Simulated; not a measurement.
**Single run: BeBr$_{2}$**

Input:

```yaml
crystal:
  lattice:
    - [0.0, 0.0, 5.570583]
    - [5.632396, 0.0, 0.0]
    - [2.816198, 5.225819, -2.785292]
  atoms:
    - { symbol: Br, position: [0.11171, 0.09529, 0.22342] }
    - { symbol: Br, position: [0.88829, 0.90471, 0.77658] }
    - { symbol: Br, position: [0.38829, 0.31871, 0.77658] }
    - { symbol: Br, position: [0.61171, 0.68129, 0.22342] }
    - { symbol: Be, position: [0.25, 0.0, 0.0] }
    - { symbol: Be, position: [0.75, 0.0, 0.0] }
  symmetry: { tolerance: 0.0003 }
kpoints:
  mp_grid: { grid: [4, 3, 5], shift: [0, 0, 0] }
magnetization:
  spin_polarized: false
scf:
  occupations: { method: gaussian, width: 0.1108 }
  max_iter: 75
hamiltonian:
  pseudopotentials: { kind: paw }
  xc: pbe
basis:
  ecutwfc: 420
output:
  forces: true
  stress: true
  eigenvalues: true
```

Launch command:

```bash
dft run input.yaml --threads 1 --pin off --max-ram 2560MiB --backend cpu --events-out ev --progress --plain --runs-dir out
```

Origin of the cell: a known structure type with other elements, at an estimated volume, so it need not be a known compound.

Output (shortened):

```
SCF iter   1: F=—  HF=-11324.362148 eV  Δρ=6.83e-4  dr2=4.52e-4
SCF iter   2: F=—  HF=-11324.363495 eV  Δρ=4.02e-4  dr2=2.96e-4
SCF iter   3: F=—  HF=-11324.363522 eV  Δρ=2.54e-4  dr2=7.21e-5
SCF iter   4: F=—  HF=-11324.363675 eV  Δρ=4.70e-5  dr2=7.22e-6
SCF iter   5: F=—  HF=-11324.363675 eV  Δρ=2.15e-5  dr2=1.61e-6
SCF iter   6: F=—  HF=-11324.363674 eV  Δρ=5.25e-6  dr2=1.16e-7
SCF iter   7: F=-11324.363674 eV  HF=-11324.363674 eV  Δρ=1.74e-6  dr2=1.30e-8
SCF 1 converged in 7 iterations: F = -11324.363674 eV  dr2 = 1.30e-8
SCF converged after 7 iterations
Free energy (F): -11324.363674 eV
Harris-Foulkes:  -11324.363674 eV  (|F-HF|=1.02e-8)
Internal energy: -11324.363674 eV  (E = F + TS)
E sigma→0 (E₀):  -11324.363674 eV
Fermi energy:    3.705930 eV
[… 17 lines left out …]
  atom   2  Br    -0.376772    -0.373966    -0.000001
  atom   3  Br     0.376773    -0.373967    -0.000000
  atom   4  Br    -0.376773     0.373967     0.000000
  atom   5  Be     0.000001    -0.000001    -0.000002
  atom   6  Be    -0.000001     0.000001     0.000002
  max |Σ_I F_I| component: 0.00e0 eV/Å
--- Stress (GPa, compression-positive) ---
        2.695124      -0.000001      -0.000017
       -0.000001       2.689897       0.000025
       -0.000017       0.000025       2.198843
  P = ⅓ Tr σ = 2.5280 GPa (25.280 kbar)
```

Problem. What is wrong with this input?

Solution. It holds a mesh that breaks the symmetry: `kpoints.mp_grid.grid` typed as [4, 3, 5]. The run converged. It reached the result of a sound input all the same, in 7 SCF iterations against 7.

Time: 2 s on 1 thread of AMD EPYC 9R45 96-Core Processor (Zen 5) (shared host), peak memory 0.45 GiB, from the program's own first density.
